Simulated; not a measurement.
All numbers below come from an electronic-structure code, DFT PBE, scalar-relativistic, plane waves, PAW. Settings: cutoff 420 eV, Γ-centred meshes spaced at most about 0.3 Å⁻¹, and about 0.25 Å⁻¹ or finer for metals (2π included), Gaussian smearing. No spin polarisation.

Each guess is relaxed in cell and atoms at zero pressure, on a coarse mesh first where it starts far from rest and then on a converged one. The steps can't lower the symmetry of the start, but it can rise. Energies are static (0 K, no zero-point motion).

Two unrelaxed guesses for Zr3TiGe8:

A.

```cif
data_structure
_symmetry_space_group_name_H-M 'C222'
_symmetry_Int_Tables_number 21
_cell_length_a 8.9896
_cell_length_b 9.2721
_cell_length_c 5.2616
_cell_angle_alpha 90.000
_cell_angle_beta 90.000
_cell_angle_gamma 90.000
_cell_volume 438.56
loop_
_atom_site_label
_atom_site_type_symbol
_atom_site_symmetry_multiplicity
_atom_site_Wyckoff_symbol
_atom_site_fract_x
_atom_site_fract_y
_atom_site_fract_z
_atom_site_occupancy
Zr1 Zr 2 a 0.00000 0.00000 0.00000 1
Zr2 Zr 4 k 0.25000 0.25000 0.25000 1
Ti1 Ti 2 c 0.50000 0.00000 0.50000 1
Ge1 Ge 4 h 0.50000 0.66700 0.50000 1
Ge2 Ge 4 g 0.50000 0.16700 0.00000 1
Ge3 Ge 8 l 0.25000 0.08300 0.75000 1
```

B.

```cif
data_structure
_symmetry_space_group_name_H-M 'C222'
_symmetry_Int_Tables_number 21
_cell_length_a 9.0454
_cell_length_b 9.1937
_cell_length_c 5.2737
_cell_angle_alpha 90.000
_cell_angle_beta 90.000
_cell_angle_gamma 90.000
_cell_volume 438.56
loop_
_atom_site_label
_atom_site_type_symbol
_atom_site_symmetry_multiplicity
_atom_site_Wyckoff_symbol
_atom_site_fract_x
_atom_site_fract_y
_atom_site_fract_z
_atom_site_occupancy
Zr1 Zr 4 k 0.25000 0.25000 0.75000 1
Zr2 Zr 2 d 0.00000 0.00000 0.50000 1
Ti1 Ti 2 b 0.50000 0.00000 0.00000 1
Ge1 Ge 8 l 0.58263 0.75000 0.25000 1
Ge2 Ge 4 f 0.66737 0.00000 0.50000 1
Ge3 Ge 4 e 0.16737 0.00000 0.00000 1
```

Question: Where do they end, and which end is lower?

Answer: Both fall into one structure. A: C222 at 18.3 Å³/atom → C222 at 17.8 Å³/atom; B: C222 at 18.3 Å³/atom → C222 at 17.8 Å³/atom. Conventional cell: a = 8.945 Å, b = 9.132 Å, c = 5.238 Å. Zr on a site of symmetry 222 is surrounded by 4 Ge at 2.79 Å, 6 Ge at 3.01–3.03 Å and 4 Zr at 3.45 Å; Zr on a site of symmetry 2 has 4 Ge at 2.74–2.75 Å, 6 Ge at 2.99–3.02 Å, 2 Zr at 3.45 Å and 2 Ti at 3.46 Å; Ti has 4 Ge at 2.69 Å, 6 Ge at 2.98–2.99 Å and 4 Zr at 3.46 Å; Ge on a site of symmetry 2 has 2 Zr at 2.74 Å, 2 Ge at 2.76 Å, 1 Ti at 2.98 Å, 3 Ge at 2.98–3.04 Å, 2 Zr at 3.01 Å and 4 Ge at 3.40–3.49 Å; 2 more sites not described.

Space group C222 (No. 21). a = 8.945 Å, b = 9.132 Å, c = 5.238 Å, α = 90.00°, β = 90.00°, γ = 90.00°
```csv
atom,site,symmetry,x,y,z
Zr,2a,222,0.0000,0.0000,0.0000
Zr,4k,..2,0.2500,0.7500,0.2488
Ti,2c,222,0.5000,0.0000,0.5000
Ge,4f,2..,0.8332,0.0000,0.5000
Ge,4e,2..,0.3390,0.0000,0.0000
Ge,8l,1,0.4150,0.7552,0.7451
```

Cells without such a test can be saddle points. Shaken at random and relaxed again, the end of A came back.
